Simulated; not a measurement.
# SrTe2Pb: a single-point run

Wanted: a converged single-point run for SrTe2Pb, and a check of what comes out. The structure is shown as the input types it. The cell is built on a prototype (ordering on rocksalt) and needn't be the phase found in nature.

Method: density functional or hybrid calculation with the settings of its input, plane waves (as first typed).

### 1 The structure to begin with

It takes space group R-3m (No. 166, trigonal). Conventional cell: a = 4.688 Å, b = 4.688 Å, c = 23.037 Å, α = 90.00°, β = 90.00°, γ = 120.00°. Pb (site symmetry -3m) has 6 Te at 3.30 Å as nearest neighbours. Sr (site symmetry -3m) has 6 Te at 3.34 Å as nearest neighbours. Te (site symmetry 3m) is surrounded by 3 Pb at 3.30 Å and 3 Sr at 3.34 Å.

As a file:

```
Pb Sr Te
1.0
     2.34393    1.35327    7.67892
    -2.34393    1.35327    7.67892
     0.00000   -2.70654    7.67892
Pb Sr Te
1 1 2
Cartesian
  2.3439 1.3533 7.6789
  0.0000 0.0000 11.5184
  0.0000 0.0000 5.7971
  0.0000 0.0000 17.2397
```

### 2 The run

Input file input.yaml:

```yaml
crystal:
  lattice:
    - [2.3439349773, 1.3532714901, 7.6789163285]
    - [-2.3439349773, 1.3532714901, 7.6789163285]
    - [0.0, -2.7065429802, 7.6789163285]
  atoms:
    - { symbol: Pb, position: [1.0, 0.0, 0.0] }
    - { symbol: Sr, position: [0.5, 0.5, 0.5] }
    - { symbol: Te, position: [0.2516455812, 0.2516455812, 0.2516455812] }
    - { symbol: Te, position: [0.7483544188, 0.7483544188, 0.7483544188] }
kpoints:
  mp_grid: { grid: [4, 4, 4] }
hamiltonian:
  xc: r2scan
scf:
  occupations: { method: fixed }
  n_extra_bands: 5
  max_iter: 70
output:
  forces: true
  stress: true
  eigenvalues: true
basis:
  ecutwfc: 80
```

The run is started by

```sh
> dft run input.yaml --threads 4 --pin off --max-ram 3686MiB --backend cpu --events-out ev --progress --plain --runs-dir out
```

**Question.** How will this run end, and is anything wrong with its input?

The run converged and reported no error, with warnings (cutoff below recommended, metallic iterate). It gives a pressure of -43 GPa, which is large.

Look at the input: basis.ecutwfc is 80. With so few plane waves the basis is incomplete by a wide margin. The potentials' recommended cutoff is 500 eV.

The test: delete basis.ecutwfc (the default then holds).

Of two timed runs behind this (inputs of 4 atoms), the shorter needed 0.88 s of wall time and the longer 4.1 s, on 4 threads of Arm Neoverse V1. Among them: r2SCAN single point, 4.1 s. The hosts were shared, and the program was a development build.
